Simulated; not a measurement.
# NbN: levels of theory, part 4 of 4

The task, for NbN: compare levels of theory.

DFT PBE, scalar-relativistic, plane waves, PAW, and further levels as typed in the inputs. The steps go on from the part before.

## (5) Relaxing cell and atoms: r2SCAN

input.yaml

```yaml
crystal:
  lattice:
    - [0.0, 2.2, 2.2]
    - [2.2, 0.0, 2.2]
    - [2.2, 2.2, 0.0]
  atoms:
    - { symbol: Nb, position: [0.0, 0.0, 0.0] }
    - { symbol: "N", position: [0.5, 0.5, 0.5] }
scf:
  occupations: { method: gaussian, width: 0.1 }
output:
  forces: true
  stress: true
  eigenvalues: true
hamiltonian:
  xc: r2scan
kpoints:
  mp_grid: { grid: [16, 16, 16] }
relax:
  f_tol: 0.005
  max_steps: 60
  cell: { stress_tol: 0.02 }
```

Command:

```console
dft run input.yaml --threads 2 --pin off --max-ram 14336MiB --backend cpu --events-out ev --progress --plain --runs-dir out
```

Standard output:

```text
Warning: RAYON_NUM_THREADS=2 ignored (pool sized by the plan → 2); use --threads N
Engine: dft, x86_64-unknown-linux-gnu
Pseudopotentials: kind: paw
Pseudopotential: Nb, paw, valence charge 13, recommended cutoff 500 eV (meta_gga), Nb.paw
Pseudopotential: N, paw, valence charge 5, recommended cutoff 500 eV (meta_gga), N.paw
Functional definition: r2SCAN
  parameter k0 = 0.174
  parameter k1 = 0.065
  parameter a1 = 4.9479
  exchange = r2scan_x(k0 = k0, k1 = k1, a1 = a1)
  correlation = r2scan_c
Crystal: 2 atoms, lattice volume = 21.296 Å³
Basis set: ecut = 500 eV, 537 PW (Γ), exchange–correlation on 96×96×96 points (64 copies of the dense FFT grid, shifted against one another)
Bands: 13, of which v1, the nominal top of the filled ones, is band 9 counted from 1 (8 counted from 0)
Symmetry: 48 space group operations
Space group: Fm-3m (ITA 225), of the structure as read, at distance tolerance 2.8e-5 Å
k-points: 145 of 4096
Non-local potential: Nb, projectors of the file, l = 0: 3, l = 1: 2, l = 2: 2, l = 3: 1
Non-local potential: N, projectors of the file, l = 0: 2, l = 1: 2, l = 2: 1
PAW form: soft (Blöchl's): semilocal exchange-correlation on the pseudo side does not see the compensation charge
PAW frozen core: Nb, regenerated for the run's functional (the file was generated under x = pbe(κ = 0.804, μ = 0.2195149727645171), c = pbe(β = 0.06672455060314922))
PAW frozen core: N, regenerated for the run's functional (the file was generated under x = pbe(κ = 0.804, μ = 0.2195149727645171), c = pbe(β = 0.06672455060314922))
PAW one-centre angular grid: Nb, 590 points (default); XC on 160 Gauss nodes
PAW one-centre angular grid: N, 302 points (default); XC on 160 Gauss nodes
Initial density: superposition of atomic densities (neutral atoms: chi_scale 0, normalization atom), corrected by the library's trained network
Initial wavefunctions: pseudopotential atomic-orbital guess
Functional: x = r2scan, c = r2scan; τ floored in thin density (d = 2e-4 eV/Å³)
SCF iter   1: F=—  HF=-4950.628762 eV  |F-HF|=—  |Δ(HF+E_count)|=         —  Δρ=1.38e-2  dr2=4.25e-2  dr2_τ=1.39e-1  ethr=1.77e-3  ⟨swp⟩=5.3  Hψ=23422  notcnv=0  defer=4
automatic band count: the SCF goes on with 17 bands, as 13 were too few: the levels above may hold too much charge
preconditioner: auto → none  [metal: Δε(μ)=0.005 eV  Ē_g=15.909 eV  σ=0.100 eV  W_gap=0.03  n_scr=8 (ndim 8)  ℏωp=25.4 eV  f_vac=0.000  D(μ)=1.18/eV (n_scr^D=14)  sad-step TF]
SCF iter   2: F=—  HF=-4950.653204 eV  |F-HF|=—  |Δ(HF+E_count)|=   2.44e-2  Δρ=6.86e-3  dr2=6.17e-3  dr2_τ=9.88e-4  ethr=2.36e-4  ⟨swp⟩=2.0  Hψ=5096  notcnv=0  defer=414
SCF iter   3: F=—  HF=-4950.653271 eV  |F-HF|=—  |Δ(HF+E_count)|=   6.63e-5  Δρ=1.62e-3  dr2=1.80e-4  dr2_τ=3.20e-5  ethr=3.43e-5  ⟨swp⟩=2.5  Hψ=2916  notcnv=0  defer=414
SCF iter   4: F=—  HF=-4950.653410 eV  |F-HF|=—  |Δ(HF+E_count)|=   1.40e-4  Δρ=2.50e-4  dr2=7.28e-6  dr2_τ=6.19e-7  ethr=1.00e-6  ⟨swp⟩=2.3  Hψ=2945  notcnv=0  defer=414
SCF iter   5: F=—  HF=-4950.653420 eV  |F-HF|=—  |Δ(HF+E_count)|=   9.41e-6  Δρ=4.73e-5  dr2=3.93e-7  dr2_τ=4.40e-8  ethr=4.05e-8  ⟨swp⟩=2.0  Hψ=3092  notcnv=0  defer=414
SCF iter   6: F=-4950.653420 eV  HF=-4950.653420 eV  |F-HF|=1.86e-8  |Δ(HF+E_count)|=   3.51e-8  Δρ=1.82e-5  dr2=5.84e-8  dr2_τ=4.66e-9  ethr=5.56e-10  ⟨swp⟩=8.0  Hψ=11860  notcnv=0
SCF 1 converged in 6 iterations: F = -4950.653420 eV  dr2 = 5.84e-8
relax step   1: F+E_penalty+E_count = -4950.65341989 eV  Δ(F+E_penalty+E_count) = +0.000e0 eV  max|allowed force component| = 2.919e-29 eV/Å  Δτ_max = 0.0000 Å  P = +2.571 GPa  Ω = 21.296 Å³  (6 SCF iters, dr2 threshold 1.00e-7 eV, accepted)
Crystal: 2 atoms, lattice volume = 21.523 Å³
Bands: 17, of which v1, the nominal top of the filled ones, is band 9 counted from 1 (8 counted from 0)
Initial density: handed on by an earlier stage of this run
Initial wavefunctions: those handed on with the density
iter 1 solved again at ethr=3.36e-6 eV; its pass at ethr=3.10e-3 eV (dr2=6.05e-4 eV) is discarded
SCF iter   1: F=—  HF=-4950.651404 eV  |F-HF|=—  |Δ(HF+E_count)|=         —  Δρ=1.55e-3  dr2=5.57e-4  dr2_τ=2.17e-3  ethr=3.36e-6  ⟨swp⟩=2.1  Hψ=14095  notcnv=0
preconditioner: auto → none  [metal: Δε(μ)=0.017 eV  Ē_g=15.670 eV  σ=0.100 eV  W_gap=0.09  n_scr=8 (ndim 8)  ℏωp=25.3 eV  f_vac=0.000  D(μ)=1.22/eV (n_scr^D=14)]
SCF iter   2: F=—  HF=-4950.654449 eV  |F-HF|=—  |Δ(HF+E_count)|=   3.04e-3  Δρ=8.33e-4  dr2=1.38e-4  dr2_τ=5.51e-5  ethr=3.09e-6  ⟨swp⟩=2.0  Hψ=3627  notcnv=0
SCF iter   3: F=—  HF=-4950.654426 eV  |F-HF|=—  |Δ(HF+E_count)|=   2.26e-5  Δρ=3.55e-4  dr2=2.21e-5  dr2_τ=1.98e-6  ethr=7.68e-7  ⟨swp⟩=2.3  Hψ=3200  notcnv=0
SCF iter   4: F=—  HF=-4950.654435 eV  |F-HF|=—  |Δ(HF+E_count)|=   8.85e-6  Δρ=3.37e-4  dr2=2.62e-5  dr2_τ=2.21e-6  ethr=1.23e-7  ⟨swp⟩=3.0  Hψ=3827  notcnv=0
SCF iter   5: F=—  HF=-4950.654430 eV  |F-HF|=—  |Δ(HF+E_count)|=   4.67e-6  Δρ=1.66e-4  dr2=6.64e-6  dr2_τ=8.31e-8  ethr=1.23e-7  ⟨swp⟩=1.0  Hψ=2465  notcnv=0
SCF iter   6: F=—  HF=-4950.654429 eV  |F-HF|=—  |Δ(HF+E_count)|=   1.16e-6  Δρ=5.45e-5  dr2=7.03e-7  dr2_τ=1.11e-8  ethr=3.69e-8  ⟨swp⟩=1.0  Hψ=2467  notcnv=0
SCF iter   7: F=-4950.654429 eV  HF=-4950.654429 eV  |F-HF|=1.44e-8  |Δ(HF+E_count)|=   1.34e-7  Δρ=9.61e-6  dr2=2.18e-8  dr2_τ=4.16e-10  ethr=1.11e-9  ⟨swp⟩=5.0  Hψ=8927  notcnv=0
SCF 2 converged in 7 iterations: F = -4950.654429 eV  dr2 = 2.18e-8
relax step   2: F+E_penalty+E_count = -4950.65442918 eV  Δ(F+E_penalty+E_count) = -1.009e-3 eV  max|allowed force component| = 5.029e-30 eV/Å  Δτ_max = 0.0000 Å  P = -0.883 GPa  Ω = 21.523 Å³  energy of the carried Pulay correction = -1.612e-4 eV  (7 SCF iters, dr2 threshold 2.00e-7 eV, accepted)
Crystal: 2 atoms, lattice volume = 21.464 Å³
iter 1 solved again at ethr=2.30e-7 eV; its pass at ethr=3.10e-3 eV (dr2=4.14e-5 eV) is discarded
SCF iter   1: F=—  HF=-4950.654431 eV  |F-HF|=—  |Δ(HF+E_count)|=         —  Δρ=4.07e-4  dr2=3.82e-5  dr2_τ=1.42e-4  ethr=2.30e-7  ⟨swp⟩=2.2  Hψ=13298  notcnv=0
preconditioner: auto → none  [metal: Δε(μ)=0.015 eV  Ē_g=15.722 eV  σ=0.100 eV  W_gap=0.08  n_scr=8 (ndim 8)  ℏωp=25.3 eV  f_vac=0.000  D(μ)=1.20/eV (n_scr^D=14)]
SCF iter   2: F=—  HF=-4950.654635 eV  |F-HF|=—  |Δ(HF+E_count)|=   2.04e-4  Δρ=2.20e-4  dr2=9.65e-6  dr2_τ=3.78e-6  ethr=2.12e-7  ⟨swp⟩=2.0  Hψ=3622  notcnv=0
SCF iter   3: F=—  HF=-4950.654634 eV  |F-HF|=—  |Δ(HF+E_count)|=   1.54e-6  Δρ=9.25e-5  dr2=1.50e-6  dr2_τ=1.35e-7  ethr=5.36e-8  ⟨swp⟩=2.3  Hψ=3208  notcnv=0
SCF iter   4: F=—  HF=-4950.654634 eV  |F-HF|=—  |Δ(HF+E_count)|=   5.86e-7  Δρ=8.47e-5  dr2=1.66e-6  dr2_τ=1.41e-7  ethr=8.35e-9  ⟨swp⟩=3.0  Hψ=3832  notcnv=0
SCF iter   5: F=—  HF=-4950.654634 eV  |F-HF|=—  |Δ(HF+E_count)|=   2.93e-7  Δρ=4.10e-5  dr2=4.05e-7  dr2_τ=4.97e-9  ethr=8.35e-9  ⟨swp⟩=1.0  Hψ=2465  notcnv=0
SCF iter   6: F=-4950.654634 eV  HF=-4950.654634 eV  |F-HF|=2.86e-8  |Δ(HF+E_count)|=   7.12e-8  Δρ=1.30e-5  dr2=4.00e-8  dr2_τ=6.06e-10  ethr=1.11e-9  ⟨swp⟩=4.0  Hψ=6247  notcnv=0
SCF 3 converged in 6 iterations: F = -4950.654634 eV  dr2 = 4.00e-8
relax step   3: F+E_penalty+E_count = -4950.65463379 eV  Δ(F+E_penalty+E_count) = -2.046e-4 eV  max|allowed force component| = 2.958e-30 eV/Å  Δτ_max = 0.0000 Å  P = -0.011 GPa  Ω = 21.464 Å³  energy of the carried Pulay correction = -1.198e-4 eV  (6 SCF iters, dr2 threshold 2.00e-7 eV, accepted)
Initial wavefunctions: pseudopotential atomic-orbital guess (no wavefunctions were taken with the density)
iter 1 solved again at ethr=7.12e-9 eV; its pass at ethr=3.10e-3 eV (dr2=1.28e-6 eV) is discarded
SCF iter   1: F=—  HF=-4950.654745 eV  |F-HF|=—  |Δ(HF+E_count)|=         —  Δρ=2.82e-5  dr2=5.60e-8  dr2_τ=1.42e-7  ethr=7.12e-9  ⟨swp⟩=3.4  Hψ=19701  notcnv=0
preconditioner: auto → none  [metal: Δε(μ)=0.015 eV  Ē_g=15.718 eV  σ=0.100 eV  W_gap=0.09  n_scr=8 (ndim 8)  ℏωp=25.3 eV  f_vac=0.000  D(μ)=1.21/eV (n_scr^D=14)]
SCF iter   2: F=—  HF=-4950.654745 eV  |F-HF|=—  |Δ(HF+E_count)|=   1.96e-8  Δρ=1.63e-5  dr2=2.88e-8  dr2_τ=1.14e-8  ethr=3.11e-10  ⟨swp⟩=2.0  Hψ=3196  notcnv=0
SCF iter   3: F=—  HF=-4950.654745 eV  |F-HF|=—  |Δ(HF+E_count)|=   2.45e-9  Δρ=9.49e-6  dr2=2.74e-9  dr2_τ=3.08e-9  ethr=1.60e-10  ⟨swp⟩=1.8  Hψ=3034  notcnv=0
SCF iter   4: F=—  HF=-4950.654745 eV  |F-HF|=—  |Δ(HF+E_count)|=   3.83e-9  Δρ=2.38e-6  dr2=1.56e-10  dr2_τ=1.60e-10  ethr=1.52e-11  ⟨swp⟩=2.8  Hψ=3795  notcnv=0
SCF iter   5: F=-4950.654745 eV  HF=-4950.654745 eV  |F-HF|=3.64e-12  |Δ(HF+E_count)|=  3.37e-10  Δρ=2.06e-7  dr2=2.20e-12  dr2_τ=1.49e-12  ethr=1.00e-12  ⟨swp⟩=3.9  Hψ=9834  notcnv=0
SCF 4 converged in 5 iterations: F = -4950.654745 eV  dr2 = 2.20e-12
relax step   4: F+E_penalty+E_count = -4950.65474489 eV  Δ(F+E_penalty+E_count) = -1.111e-4 eV  max|allowed force component| = 5.029e-30 eV/Å  Δτ_max = 0.0000 Å  P = -0.011 GPa  Ω = 21.464 Å³  stress off target by 1.14e-2 GPa  SCF on the basis re-selected at this cell (its energy is not comparable with the rows above)  (5 SCF iters)
basis re-selected at this cell: Δ(F+E_penalty+E_count) = -1.111e-4 eV, ΔP = -0.000 GPa vs the last step (what re-selecting the basis moved, of the pressure what is left beyond the Pulay correction that the steps carried, after the strain that the cell walked since its last selection, with what the two solves' SCF thresholds leave and, on support functions, any second-order correction that the steps lacked; it is no measure of the basis error at this ecutwfc). This SCF's stress stands 1.14e-2 GPa from its target on what of the cell is left free (relax.cell.stress_tol is 2.00e-2 GPa) and its largest allowed force component is 5.03e-30 eV/Å (relax.f_tol is 5.00e-3 eV/Å): within both
SCF converged after 5 iterations
Free energy (F): -4950.654745 eV
Harris-Foulkes:  -4950.654745 eV  (|F-HF|=3.64e-12)
Internal energy: -4950.648717 eV  (E = F + TS)
E sigma→0 (E₀):  -4950.651731 eV
Entropy (-TS):   -0.006028 eV (-3.014 meV/atom)
Fermi energy:    20.463745 eV
--- Per-component energies (eV) ---
  E_band       = -27.883944
  E_kinetic    = 527.875949
  E_local      = -729.807592  (includes V_loc(G=0)·N_el)
  E_nonlocal   = 163.109956
  E_hartree    = 220.542037
  E_xc         = -230.837987
  E_vxc        = -322.759428  (∫ρ·V_xc dr)
  E_paw        = -3218.466697  (= ΣΔE_a)
  E_vpaw       = -126.777338  (= ΣTr[D̂ρ^β])
  E_aug_tail   = 0.000023  (compensation charges beyond the density's cutoff)
  E_vtau       = 19.390404  (kinetic-family band-sum trace: ∫τ·v_τ [+ j·A + Jᵃ·Aᵃ] dr)
  E_ewald      = -1682.842410
  E_core_change = -0.221995  (= ΣΔE_core)
  E_smearing   = -0.006028  (= −TS)
  E_closure    = -0.000000  (closes the sum)
  Σ components = -4950.654745   (vs F -4950.654745, Δ=0.00e0)
--- Forces (eV/Å), atoms counted from 1 ---
  atom   1  Nb    -0.00000000     0.00000000     0.00000000
  atom   2  N      0.00000000    -0.00000000     0.00000000
  max |Σ_I F_I| component: 8.87e-30 eV/Å
--- Stress (GPa, compression-positive) ---
       -0.011430      -0.000000      -0.000000
       -0.000000      -0.011430      -0.000000
       -0.000000       0.000000      -0.011430
  P = ⅓ Tr σ = -0.0114 GPa (-0.114 kbar)
--- Band table (eV; the first three rows and the last of 145) ---
  k-point 0: bands = ["-37.8991", "-12.8391", "-12.8391", "-12.8391", "1.7944", "16.8389", "16.8389", "16.8389", "18.4174", "18.4174", "18.4174", "20.4043", "20.4043", "23.9664", "30.4397", "43.5769", "43.5769"]
  k-point 1: bands = ["-37.8939", "-12.8828", "-12.8425", "-12.8425", "1.8791", "16.3789", "16.4881", "16.4881", "18.5647", "18.5647", "18.6642", "20.8011", "20.8011", "24.2086", "30.6951", "42.7346", "43.1233"]
  k-point 2: bands = ["-37.8793", "-13.0055", "-12.8522", "-12.8522", "2.1221", "15.4405", "15.7752", "15.7752", "18.8980", "18.8980", "19.0651", "21.7479", "21.7479", "24.8435", "31.3897", "41.1525", "41.8771"]
  k-point 144: bands = ["-37.7181", "-13.4389", "-13.4389", "-13.2181", "3.0940", "13.4627", "14.1527", "14.1527", "20.3338", "20.3338", "23.2144", "23.9644", "25.1915", "32.8327", "32.8327", "32.9019", "37.1726"]
--- Relaxed structure (3 steps of the walk, 3 accepted, 1 SCFs on fresh bases) ---
  F+E_penalty+E_count = -4950.65474489 eV   max|allowed force component| = 5.029e-30 eV/Å   (the final SCF, on the basis selected at the relaxed cell)
  cell:  # Å, volume = 21.4641 Å³
    - [1.477657889539721e-33, 2.2057747359865947, 2.2057747359865947]
    - [2.2057747359865947, 7.643058049343385e-34, 2.2057747359865947]
    - [2.2057747359865947, 2.2057747359865947, 5.604909236185149e-34]
  atoms:
    - { symbol: Nb, position: [-3.6475945916418645e-35, 8.024708101612907e-35, 1.0942783774926725e-34] }
    - { symbol: N, position: [0.5, 0.5, 0.5] }
```

Run time: 19 s. Hardware: 2 threads of Intel Xeon Platinum 8259CL at 2.50GHz (Skylake/Cascade Lake), shared host; peak memory 0.48 GiB.

The steps of the relaxation:

| step | E - E(step 1) (eV/cell) | largest force component (eV/Å) | pressure (GPa) | volume (Å³) |
| --- | --- | --- | --- | --- |
| 1 | 0.0000 | 0.0000 | 2.57 | 21.30 |
| 2 | -0.0010 | 0.0000 | -0.88 | 21.52 |
| 3 | -0.0012 | 0.0000 | -0.01 | 21.46 |
| 4 | -0.0013 | 0.0000 | -0.01 | 21.46 |

Step 1 is the start. Step 4 repeats the geometry before it on a plane-wave basis chosen anew for that cell, so its energy need not be comparable with the rows above.

Lengths and angles in the start's conventional setting:

|  | before | after | change |
| --- | --- | --- | --- |
| a (Å) | 4.400 | 4.412 | +0.3 % |
| b (Å) | 4.400 | 4.412 | +0.3 % |
| c (Å) | 4.400 | 4.412 | +0.3 % |
| volume (Å³/atom) | 10.65 | 10.73 | +0.8 % |
| shortest distance (Å) | 2.200 | 2.206 | +0.3 % |
| space group (0.01 Å) | Fm-3m | Fm-3m | same |

The run keeps the 48 symmetry operations of the start, so it could not have lowered the symmetry.

## (6) Summary of results

This closing draws on all 4 parts.

| step | level | volume (Å³/atom) | pressure (GPa) | energy (eV) | gap on the mesh (eV) | time |
| --- | --- | --- | --- | --- | --- | --- |
| 2 | PBE | 10.81 | 0.0 | -4938.208 | 0.00 | 9.6 s |
| 3 | LDA | 10.33 | 0.0 | -4818.911 | 0.00 | 10 s |
| 4 | PBEsol | 10.51 | 0.0 | -4876.247 | 0.00 | 12 s |
| 5 | r2SCAN | 10.73 | 0.0 | -4950.652 | 0.00 | 19 s |

Totals of different systems or levels have different zeros; only balanced differences at one level mean anything.

```
                           quantity                                                                      value
relaxed cell, step 2 (conventional)  a = 4.422 Å, b = 4.422 Å, c = 4.422 Å, α = 90.00°, β = 90.00°, γ = 90.00°
```

All levels find no gap on the mesh.
